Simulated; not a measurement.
Input deck for the program, then the block of the output on the nuclei.

The cell is a structure deposited in the COD, its atoms then relaxed with PBE in this cell.

```yaml
crystal:
  lattice:
    - [5.176, 0.0, 0.0]
    - [-2.588, 4.48254749, 0.0]
    - [0.0, 0.0, 10.353]
  atoms:
    - { symbol: Ta, position: [0.3333333333, 0.6666666667, 0.0] }
    - { symbol: Ta, position: [0.6666666667, 0.3333333333, 0.5] }
    - { symbol: Ta, position: [0.6666666667, 0.3333333333, 0.0] }
    - { symbol: Ta, position: [0.3333333333, 0.6666666667, 0.5] }
    - { symbol: Ta, position: [0.3247862999, 0.0, 0.25] }
    - { symbol: Ta, position: [0.3247862999, 0.3247862999, 0.75] }
    - { symbol: Ta, position: [0.0, 0.3247862999, 0.25] }
    - { symbol: Ta, position: [0.6752137001, 0.0, 0.75] }
    - { symbol: Ta, position: [0.6752137001, 0.6752137001, 0.25] }
    - { symbol: Ta, position: [0.0, 0.6752137001, 0.75] }
    - { symbol: "N", position: [0.3376592092, 0.0, 0.6215248711] }
    - { symbol: "N", position: [0.3376592092, 0.3376592092, 0.1215248711] }
    - { symbol: "N", position: [0.0, 0.3376592092, 0.6215248711] }
    - { symbol: "N", position: [0.6623407908, 0.0, 0.1215248711] }
    - { symbol: "N", position: [0.6623407908, 0.6623407908, 0.6215248711] }
    - { symbol: "N", position: [0.0, 0.6623407908, 0.1215248711] }
    - { symbol: "N", position: [0.0, 0.6623407908, 0.3784751289] }
    - { symbol: "N", position: [0.6623407908, 0.6623407908, 0.8784751289] }
    - { symbol: "N", position: [0.6623407908, 0.0, 0.3784751289] }
    - { symbol: "N", position: [0.0, 0.3376592092, 0.8784751289] }
    - { symbol: "N", position: [0.3376592092, 0.3376592092, 0.3784751289] }
    - { symbol: "N", position: [0.3376592092, 0.0, 0.8784751289] }
kpoints:
  mp_grid: { grid: [8, 8, 4] }
scf:
  occupations: { method: fermi_dirac, width: 0.05 }
hamiltonian:
  xc: r2scan
  pseudopotentials: { kind: paw }
output:
  forces: true
  stress: true
  populations: true
  efg:
    quadrupole_moments_barn: { Ta: 3.17, "N": 0.02044 }
    contact_densities: true
```

```sh
dft run input.yaml --threads 4 --pin off --max-ram 8192MiB --backend cpu --events-out ev --progress --plain --runs-dir out
```

Of the output, the block on the nuclei alone is shown; the set-up, the SCF iterations, energies, forces and stress are cut. One atom of each set with nearly equal values is shown.

```
--- PAW observables at the nuclei: V_zz in 10²¹ V/m², potentials from the cell's mean, atoms counted from 1 ---
  atom   1  Ta V_zz =    -0.727546   η = 0.0000   by run symmetry: allowed   C_q = -55.7666 MHz
            electrostatic potential = -14498.102371 V   contact ρ = 8150686.515823 e/Å³
  atom   5  Ta V_zz =    -9.022641   η = 0.2028   by run symmetry: allowed   C_q = -691.5878 MHz
            electrostatic potential = -14498.899753 V   contact ρ = 8150652.390049 e/Å³
  atom  11  N  V_zz =    +0.781612   η = 0.9327   by run symmetry: allowed   C_q = +0.3863 MHz
            electrostatic potential = -527.700242 V   contact ρ = 1411.064768 e/Å³
```

Hardware: 4 threads of AMD EPYC 9R45 (Zen 5) (x86_64; 16 cores open to the job, memory cap 8.0 GiB, no GPU), a shared host with a load of 0.2 a core. Wall time 11 s, CPU time 42 s, peak memory 2 GiB.

The largest force is 0.3 eV/Å, so the atoms aren't at the calculated equilibrium and relaxing them would move these values. The run finds no gap above 0.1 eV (a metal, or nearly one), so the gradients can move by 10 % or more with the k-mesh. Without spin–orbit coupling the gradients at and beside Ta can be off by some per cent, at some sites by more. With these PAW files V_zz is typically within 2 to 3 % of all-electron values, but misses above 10 % occur on Ta.
